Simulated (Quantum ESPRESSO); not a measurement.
# CoBrF (P-3m1) in Quantum ESPRESSO: reference runs

Reference runs on CoBrF: the cell as given.

Program: Quantum ESPRESSO 7.5. These are calculated values, not measurements. Logs are shortened: lines on timing, memory, paths and dates and some standing lists are left out, and cuts for length are marked.

## Step 1: Starting point

The structure is trigonal, space group P-3m1 (No. 164). The conventional cell has a = 4.387 Å, b = 4.387 Å, c = 6.740 Å, α = 90.00°, β = 90.00°, γ = 120.00°. Co (site symmetry 3m) is surrounded by 3 Co at 2.56 Å and 1 Br at 2.80 Å and 3 F at 2.89 Å. Around Br (site symmetry 3m) lie 3 Br at 2.64 Å and 1 Co at 2.80 Å and 3 F at 2.89 Å. F (site symmetry 3m) is surrounded by 6 Co at 2.89 to 3.10 Å and 6 Br at 2.89 to 3.32 Å and 1 F at 3.18 Å.

The cell was built by a generator and needn't be a form met in nature.

## Step 2: Single point, PBE, collinear spin, ferromagnetic start

Contents of pw.in:

```
&CONTROL
  calculation = 'scf'
  prefix = 'pwscf'
  outdir = './tmp'
  pseudo_dir = './pseudo'
  tprnfor = .true.
  tstress = .true.
  disk_io = 'nowf'
/
&SYSTEM
  ibrav = 0
  nat = 6
  ntyp = 3
  ecutwfc = 55
  ecutrho = 440
  nbnd = 45
  occupations = 'smearing'
  smearing = 'fd'
  degauss = 0.00367493
  nspin = 2
  starting_magnetization(1) = 0.1176
  starting_magnetization(2) = 0
  starting_magnetization(3) = 0
/
&ELECTRONS
  conv_thr = 1.2d-09
  electron_maxstep = 120
  mixing_beta = 0.3
/
ATOMIC_SPECIES
Co    58.9332 Co_pbe_v1.2.uspp.F.UPF
Br    79.9040 br_pbe_v1.4.uspp.F.UPF
F     18.9984 f_pbe_v1.4.uspp.F.UPF
CELL_PARAMETERS angstrom
   4.3866949200    0.0000000000    0.0000000000
  -2.1933474600    3.7989892400    0.0000000000
   0.0000000000    0.0000000000    6.7401407000
ATOMIC_POSITIONS crystal
Co     0.3333333300    0.6666666700    0.4706535300
Co     0.6666666700    0.3333333300    0.5293464700
Br     0.6666666700    0.3333333300    0.9442455200
Br     0.3333333300    0.6666666700    0.0557544800
F      0.0000000000    0.0000000000    0.2637364600
F      0.0000000000    0.0000000000    0.7362635400
K_POINTS automatic
7 7 4 0 0 0
```

Potentials or basis: SSSP 1.3 efficiency PBE.

Launch:

```sh
OMP_NUM_THREADS=1 pw.x -in pw.in > pw.out
```

pw.out:

```text
This program is part of the open-source Quantum ESPRESSO suite
     for quantum simulation of materials; please cite
         "P. Giannozzi et al., J. Phys.:Condens. Matter 21 395502 (2009);
         "P. Giannozzi et al., J. Phys.:Condens. Matter 29 465901 (2017);
         "P. Giannozzi et al., J. Chem. Phys. 152 154105 (2020);
     in publications or presentations arising from this work. More details at

     Message from routine setup:
     using ibrav=0 with symmetry is DISCOURAGED, use correct ibrav instead

     G-vector sticks info
     --------------------
     sticks:   dense  smooth     PW     G-vecs:    dense   smooth      PW
     Sum        2077    1039    301               118141    41791    6405

     Using Slab Decomposition

     bravais-lattice index     =            0
     lattice parameter (alat)  =       8.2897  a.u.
     unit-cell volume          =     758.0032 (a.u.)^3
     number of atoms/cell      =            6
     number of atomic types    =            3
     number of electrons       =        62.00
     number of Kohn-Sham states=           45
     kinetic-energy cutoff     =      55.0000  Ry
     charge density cutoff     =     440.0000  Ry
     scf convergence threshold =      1.2E-09
     mixing beta               =       0.3000
     number of iterations used =            8  plain     mixing
     Exchange-correlation=  SLA  PW   PBX  PBC
                           (   1   4   3   4   0   0   0)

     celldm(1)=   8.289652  celldm(2)=   0.000000  celldm(3)=   0.000000
     celldm(4)=   0.000000  celldm(5)=   0.000000  celldm(6)=   0.000000

     crystal axes: (cart. coord. in units of alat)
               a(1) = (   1.000000   0.000000   0.000000 )
               a(2) = (  -0.500000   0.866025   0.000000 )
               a(3) = (   0.000000   0.000000   1.536496 )

     reciprocal axes: (cart. coord. in units 2 pi/alat)
               b(1) = (  1.000000  0.577350 -0.000000 )
               b(2) = (  0.000000  1.154701  0.000000 )
               b(3) = (  0.000000 -0.000000  0.650831 )

     PseudoPot. # 1 for Co read from file:
     Co_pbe_v1.2.uspp.F.UPF
     Pseudo is Ultrasoft + core correction, Zval = 17.0
     Generated by new atomic code, or converted to UPF format
     Using radial grid of  863 points,  6 beta functions with:
                l(1) =   0
                l(2) =   0
                l(3) =   1
                l(4) =   1
                l(5) =   2
                l(6) =   2
     Q(r) pseudized with  8 coefficients,  rinner =    1.200   1.200   1.200
                                                       1.200   1.200

     PseudoPot. # 2 for Br read from file:
     br_pbe_v1.4.uspp.F.UPF
     Pseudo is Ultrasoft + core correction, Zval =  7.0
     Generated by new atomic code, or converted to UPF format
     Using radial grid of  879 points,  6 beta functions with:
                l(1) =   0
                l(2) =   0
                l(3) =   1
                l(4) =   1
                l(5) =   2
                l(6) =   2
     Q(r) pseudized with  8 coefficients,  rinner =    1.100   1.100   1.100
                                                       1.100   1.100

     PseudoPot. # 3 for F  read from file:
     f_pbe_v1.4.uspp.F.UPF
     Pseudo is Ultrasoft, Zval =  7.0
     Generated by new atomic code, or converted to UPF format
     Using radial grid of  799 points,  4 beta functions with:
                l(1) =   0
                l(2) =   0
                l(3) =   1
                l(4) =   1
     Q(r) pseudized with  8 coefficients,  rinner =    0.950   0.950   0.950

     atomic species   valence    mass     pseudopotential
     Co               17.00    58.93320     Co( 1.00)
     Br                7.00    79.90400     Br( 1.00)
     F                 7.00    18.99840     F ( 1.00)

     Starting magnetic structure
     atomic species   magnetization
     Co              0.118
     Br              0.000
     F               0.000

     12 Sym. Ops., with inversion, found

   Cartesian axes

     site n.     atom                  positions (alat units)
         1        Co     tau(   1) = (  -0.0000000   0.5773503   0.7231574  )
         2        Co     tau(   2) = (   0.5000000   0.2886751   0.8133389  )
         3        Br     tau(   3) = (   0.5000000   0.2886751   1.4508298  )
         4        Br     tau(   4) = (  -0.0000000   0.5773503   0.0856666  )
         5        F      tau(   5) = (   0.0000000   0.0000000   0.4052301  )
         6        F      tau(   6) = (   0.0000000   0.0000000   1.1312662  )

     number of k points=    28  Fermi-Dirac smearing, width (Ry)=  0.0037
                       cart. coord. in units 2pi/alat
        k(    1) = (   0.0000000   0.0000000   0.0000000), wk =   0.0051020
        k(    2) = (   0.0000000   0.0000000   0.1627078), wk =   0.0102041
        k(    3) = (   0.0000000   0.0000000  -0.3254157), wk =   0.0051020
        k(    4) = (   0.0000000   0.1649572   0.0000000), wk =   0.0306122
        k(    5) = (   0.0000000   0.1649572   0.1627078), wk =   0.0306122
        k(    6) = (   0.0000000   0.1649572  -0.3254157), wk =   0.0306122
[... 20 lines left out ...]
        k(   27) = (   0.0000000   0.4948717  -0.1627078), wk =   0.0306122
        k(   28) = (  -0.1428571   0.4123930  -0.1627078), wk =   0.0612245

     Dense  grid:   118141 G-vectors     FFT dimensions: (  60,  60,  90)

     Smooth grid:    41791 G-vectors     FFT dimensions: (  40,  40,  64)

     Check: negative core charge=   -0.000011
     Generating pointlists ...
     new r_m :   0.2410 (alat units)  1.9982 (a.u.) for type    1
     new r_m :   0.2484 (alat units)  2.0593 (a.u.) for type    2
     new r_m :   0.2719 (alat units)  2.2538 (a.u.) for type    3

     Initial potential from superposition of free atoms

     starting charge      59.9999, renormalised to      62.0000
     Starting wfcs are   42 randomized atomic wfcs +    3 random wfcs

     Self-consistent Calculation

     iteration #  1     ecut=    55.00 Ry     beta= 0.30
     Davidson diagonalization with overlap
     ethr =  1.00E-02,  avg # of iterations =  5.9

     total energy              =    -785.71800952 Ry
     estimated scf accuracy    <       6.36393370 Ry

     total magnetization       =     4.58 Bohr mag/cell
     absolute magnetization    =     4.83 Bohr mag/cell
[... 75 lines left out ...]
     total energy              =    -787.41748535 Ry
     estimated scf accuracy    <       0.00463195 Ry

     total magnetization       =     4.28 Bohr mag/cell
     absolute magnetization    =     4.75 Bohr mag/cell

     iteration # 10     ecut=    55.00 Ry     beta= 0.30
     Davidson diagonalization with overlap
     c_bands:  1 eigenvalues not converged
     ethr =  7.47E-06,  avg # of iterations =  2.1

     total energy              =    -787.41785493 Ry
     estimated scf accuracy    <       0.00139811 Ry

     total magnetization       =     4.16 Bohr mag/cell
     absolute magnetization    =     4.69 Bohr mag/cell

     iteration # 11     ecut=    55.00 Ry     beta= 0.30
     Davidson diagonalization with overlap
     ethr =  2.26E-06,  avg # of iterations =  2.3
[... 74 lines left out ...]
     total magnetization       =     4.19 Bohr mag/cell
     absolute magnetization    =     4.75 Bohr mag/cell

     iteration # 19     ecut=    55.00 Ry     beta= 0.30
     Davidson diagonalization with overlap
     ethr =  6.33E-12,  avg # of iterations =  2.0

     Magnetic moment per site  (integrated on atomic sphere of radius R)
     atom   1 (R=0.241)  charge= 15.3469  magn=  2.1708
     atom   2 (R=0.241)  charge= 15.3469  magn=  2.1708
     atom   3 (R=0.248)  charge=  4.9478  magn= -0.0331
     atom   4 (R=0.248)  charge=  4.9478  magn= -0.0331
     atom   5 (R=0.272)  charge=  7.3700  magn= -0.0119
     atom   6 (R=0.272)  charge=  7.3700  magn= -0.0119

     End of self-consistent calculation

 ------ SPIN UP ------------

          k = 0.0000 0.0000 0.0000 (  5167 PWs)   bands (ev):

   -90.7893 -90.7719 -54.1929 -54.1817 -54.0079 -54.0079 -53.9308 -53.9308
   -15.2923 -15.1986 -11.3938  -7.9827   0.6595   0.6595   1.3819   1.4172
     2.2493   2.3818   2.3818   2.6845   2.6845   2.8614   2.8614   3.2857
     3.2857   3.2970   3.6303   3.6307   3.7109   3.7109   3.8787   3.8787
     5.0189   5.2954   5.2954  10.9046  11.8126  11.8126  13.3613  13.8888
    13.8888  15.1528  15.4228  16.1194  16.1194

          k = 0.0000 0.0000 0.1627 (  5220 PWs)   bands (ev):
[... 226 lines left out ...]
   -90.7841 -90.7772 -54.1899 -54.1855 -54.0128 -53.9886 -53.9495 -53.9258
   -15.2441 -15.1926 -10.6119  -9.3086  -0.1112   0.0637   1.4664   1.8496
     2.3547   2.4626   2.4923   2.5877   2.7964   2.9022   3.0342   3.1053
     3.3199   3.5922   3.6163   3.7189   3.8459   3.9793   3.9828   4.3702
     5.8252   6.2571   6.2933   7.3232  10.5840  11.3372  12.6596  14.1193
    15.1887  15.3097  15.5676  16.9126  17.1876

          k =-0.1429 0.4124-0.1627 (  5219 PWs)   bands (ev):

   -90.7847 -90.7765 -54.1904 -54.1850 -54.0132 -53.9892 -53.9489 -53.9255
   -15.2468 -15.1943 -10.7190  -9.1605  -0.2080   0.2170   1.4039   1.8544
     2.3380   2.4218   2.5594   2.6598   2.7469   2.8960   3.0704   3.2391
     3.2898   3.5457   3.6235   3.7540   3.8092   3.9651   4.0825   4.3611
     5.2543   6.0913   6.2924   7.9483  10.1868  11.1569  13.0299  14.2089
    14.9177  15.5843  16.3117  16.9614  17.2931

 ------ SPIN DOWN ----------

          k = 0.0000 0.0000 0.0000 (  5167 PWs)   bands (ev):

   -87.9778 -87.9582 -51.3698 -51.3698 -51.3612 -51.3479 -51.2813 -51.2813
   -15.3109 -15.2173 -11.4308  -8.0229   0.6129   0.6129   1.4797   1.5249
     2.5556   2.5556   3.0168   3.1456   3.1456   3.6113   4.3224   4.6142
     4.6142   4.9265   4.9265   5.3968   5.3968   5.7971   5.7971   5.8511
     5.9742   5.9742   6.1186  11.1959  12.1185  12.1185  13.9492  13.9492
    14.1471  15.2690  15.5451  16.5702  16.5702

          k = 0.0000 0.0000 0.1627 (  5220 PWs)   bands (ev):
[... 226 lines left out ...]
   -87.9719 -87.9641 -51.3756 -51.3643 -51.3542 -51.3411 -51.3009 -51.2756
   -15.2625 -15.2112 -10.6497  -9.3475  -0.1525   0.0805   1.5683   1.9670
     2.6841   2.7776   2.9680   3.2708   3.5828   3.8796   4.4502   4.6136
     4.6563   5.1314   5.2341   5.4260   5.7390   5.8119   6.1669   6.2266
     6.3265   6.3356   7.0280   7.8491  10.7293  11.6712  13.0080  14.4554
    15.3340  15.4713  15.6353  16.8821  17.3369

          k =-0.1429 0.4124-0.1627 (  5219 PWs)   bands (ev):

   -87.9726 -87.9634 -51.3760 -51.3644 -51.3535 -51.3421 -51.3004 -51.2752
   -15.2653 -15.2129 -10.7567  -9.1996  -0.2513   0.2434   1.5123   1.9514
     2.7209   2.7251   3.0743   3.3693   3.5395   3.9559   4.4945   4.6095
     4.6925   5.0284   5.1089   5.2859   5.5530   5.8516   6.0511   6.1935
     6.3264   6.3605   6.8271   8.4900  10.3741  11.4885  13.3687  14.2704
    14.9661  16.0795  16.3769  17.0976  17.5800

     the Fermi energy is     5.6576 ev

!    total energy              =    -787.41804996 Ry
     estimated scf accuracy    <          9.6E-10 Ry
     smearing contrib. (-TS)   =      -0.00305359 Ry
     internal energy E=F+TS    =    -787.41499637 Ry

     The total energy is F=E-TS. E is the sum of the following terms:
     one-electron contribution =    -612.79626189 Ry
     hartree contribution      =     330.41182175 Ry
     xc contribution           =    -135.72847343 Ry
     ewald contribution        =    -369.30208280 Ry

     total magnetization       =     4.19 Bohr mag/cell
     absolute magnetization    =     4.75 Bohr mag/cell

     convergence has been achieved in  19 iterations

     Forces acting on atoms (cartesian axes, Ry/au):

     atom    1 type  1   force =    -0.00000000    0.00000000   -0.03105708
     atom    2 type  1   force =     0.00000000   -0.00000000    0.03105708
     atom    3 type  2   force =    -0.00000000   -0.00000000   -0.03634491
     atom    4 type  2   force =     0.00000000    0.00000000    0.03634491
     atom    5 type  3   force =     0.00000000    0.00000000    0.04465379
     atom    6 type  3   force =     0.00000000    0.00000000   -0.04465379

     Total force =     0.092514     Total SCF correction =     0.000040

     Computing stress (Cartesian axis) and pressure

          total   stress  (Ry/bohr**3)                   (kbar)     P=      -40.81
  -0.00016013   0.00000000   0.00000000          -23.56        0.00        0.00
   0.00000000  -0.00016013   0.00000000            0.00      -23.56        0.00
   0.00000000   0.00000000  -0.00051204            0.00        0.00      -75.32

=------------------------------------------------------------------------------=
   JOB DONE.
=------------------------------------------------------------------------------=
```

It took 8.5 min on 1 thread of Intel Xeon Platinum 8259CL at 2.50GHz (Skylake/Cascade Lake), shared host; peak memory 0.69 GiB.

What came out:

- Free energy: -10713.3683 eV
- Pressure: -4.1 GPa
- Largest force: 1.148 eV/Å
- Band gap on the k mesh: none (metal or under the smearing width)
- Net moment: 4.19 μB per cell
- Absolute moment: 4.75 μB per cell
- Site moments: Co +2.17; Br -0.03; F -0.01 μB
- Valence electrons inside the program's atomic spheres: Co 15.35; Br 4.95; F 7.37

Forces in eV/Å, atoms in the order of the input:
```
Co   0.000  0.000 -0.799
Co   0.000  0.000  0.799
Br   0.000  0.000 -0.934
Br   0.000  0.000  0.934
F    0.000  0.000  1.148
F    0.000  0.000 -1.148
```

Levels at points of the mesh, in eV from the Fermi level:
Spin up:
```csv
k point,band 29,band 30,band 31,band 32,band 33,band 34,band 35,band 36,band 37,band 38
"(0.00, 0.00, 0.00)",-1.95,-1.95,-1.78,-1.78,-0.64,-0.36,-0.36,5.25,6.16,6.16
"(0.00, 0.00, -0.50)",-1.83,-1.78,-1.78,-1.66,-0.39,-0.39,-0.15,3.73,5.77,5.77
```
Spin down:
| k point | band 26 | band 27 | band 28 | band 29 | band 30 | band 31 | band 32 | band 33 |
| --- | --- | --- | --- | --- | --- | --- | --- | --- |
| (0.00, 0.00, 0.00) | -0.73 | -0.73 | -0.26 | -0.26 | 0.14 | 0.14 | 0.19 | 0.32 |
| (0.00, 0.00, -0.50) | -0.75 | -0.75 | -0.39 | -0.39 | 0.14 | 0.14 | 0.31 | 0.31 |

Caveat: semilocal functionals often make such compounds metallic where correlation or magnetic order opens a gap, which also shifts bond lengths; forces of over 1 eV/Å show positions far from the minimum, so gaps and moduli don't describe the material at rest. With open d or f shells a metallic result of PBE can be an artefact of self-interaction; +U or a hybrid may open a gap.
